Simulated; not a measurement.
Relaxed sheet of BiP (a trial structure of the honeycomb type):

```
P Bi
1.0
     3.83846    0.00000    0.00000
    -1.91923    3.32421    0.00000
     0.00000    0.00000   28.00000
P Bi
1 1
Direct
  0.33333 0.66667 0.52656
  0.66667 0.33333 0.47344
```

Level of theory: DFT PBE+D3(BJ), scalar-relativistic, plane waves, PAW. Settings: cutoff 420 eV, Γ-centred mesh 9×9×1 on the computed 2-atom cell, Gaussian smearing of 0.02 eV; no spin polarisation. The sheet is isolated along c (Coulomb cut-off).

Atoms relax at each strain; stress is positive in compression. Unstrained: gap 1.48 eV, thickness 1.488 Å.

(1) How does it respond to biaxial strain of -4, -2, +2, +4, +7 %?

Spin-orbit coupling is left out, which matters for the bands of heavy elements. An odd mesh misses points on the zone edge, so a gap read on it can be too wide. Gaps are read on the k points sampled, so a band crossing between them can be missed.

Results:

(1)
| strain (%) | ΔE (meV/cell) | σxx (N/m) | σyy (N/m) | gap | thickness (Å) |
| --- | --- | --- | --- | --- | --- |
| -4 | 70.6 | 2.42 | 2.42 | 1.04 eV | 1.544 |
| -2 | 16.8 | 1.10 | 1.10 | 1.27 eV | 1.516 |
| +2 | 15.5 | -0.93 | -0.93 | 1.40 eV | 1.460 |
| +4 | 59.1 | -1.71 | -1.71 | 1.11 eV | 1.434 |
| +7 | 169.5 | -2.63 | -2.63 | 0.59 eV | 1.394 |

Wall-clock times with 2 atoms in the input, where recorded: PBE+D3(BJ) relaxation (5 runs), 14 to 23 s each; PBE+D3(BJ) cell relaxation, 60 s. They ran on one thread (processor not recorded). Each time covers all that its run computed. The program was a development build.
